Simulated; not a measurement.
## Zn₂SnO₄: rattling a relaxed structure

The structure comes from a proposed guess, relaxed at this level; another structure or a mixture of phases may lie lower.

Level of theory: DFT PBE, scalar-relativistic, plane waves, PAW. Cutoff 420 eV; k points 6×6×6 on the computed 14-atom cell (Γ-centred); Gaussian smearing, width 0.02 eV; no spin polarisation.

The cell below (14 atoms, space group Imma (No. 74)) is relaxed within its symmetry.

```
CELL_PARAMETERS angstrom
-3.04352 3.15735 4.39991
3.04352 -3.15735 4.39991
3.04352 3.15735 -4.39991
ATOMIC_POSITIONS crystal
Zn 0.39188 0.14188 0.25000
Zn 0.60812 0.85812 0.75000
Zn 0.00000 0.50000 0.00000
Zn 0.00000 0.00000 0.50000
Sn 0.00000 0.50000 0.50000
Sn 0.50000 0.50000 0.00000
O 0.24827 0.26561 0.98267
O 0.78294 0.26561 0.51733
O 0.24943 0.26597 0.51655
O 0.24943 0.73288 0.98345
O 0.21706 0.73439 0.48267
O 0.75173 0.73439 0.01733
O 0.75057 0.26712 0.01655
O 0.75057 0.73403 0.48345
```

For the test it was strained at random (σ = 1.5 % a component), the atoms were moved at random (σ = 0.15 Å), and all was relaxed again on a coarse 4×4×4 mesh (in the run’s order of axes) with 0.10 eV smearing, with no symmetry imposed.

Question: Does it come back?

Answer: It returns, within 1 meV/atom of the unmoved cell on that mesh and with the same symmetry when read at 0.1 Å. So it is stable against the distortions that fit this cell and that this random move excites. Modes that don't fit the cell aren't tested.

Wall times with 14 atoms in the input, where recorded: PBE single point, 31 s; PBE cell relaxation (2 runs), 11 min each. They ran on one thread of Intel Xeon at 2.5 GHz (Skylake/Cascade Lake). Launch command: `dft run input.yaml --threads 1 --pin off --max-ram 2560MiB --backend cpu --events-out ev --progress --plain --runs-dir out`. The times give a sense of scale, and aren't a controlled comparison. The hosts were shared with other jobs. The program was a development build.
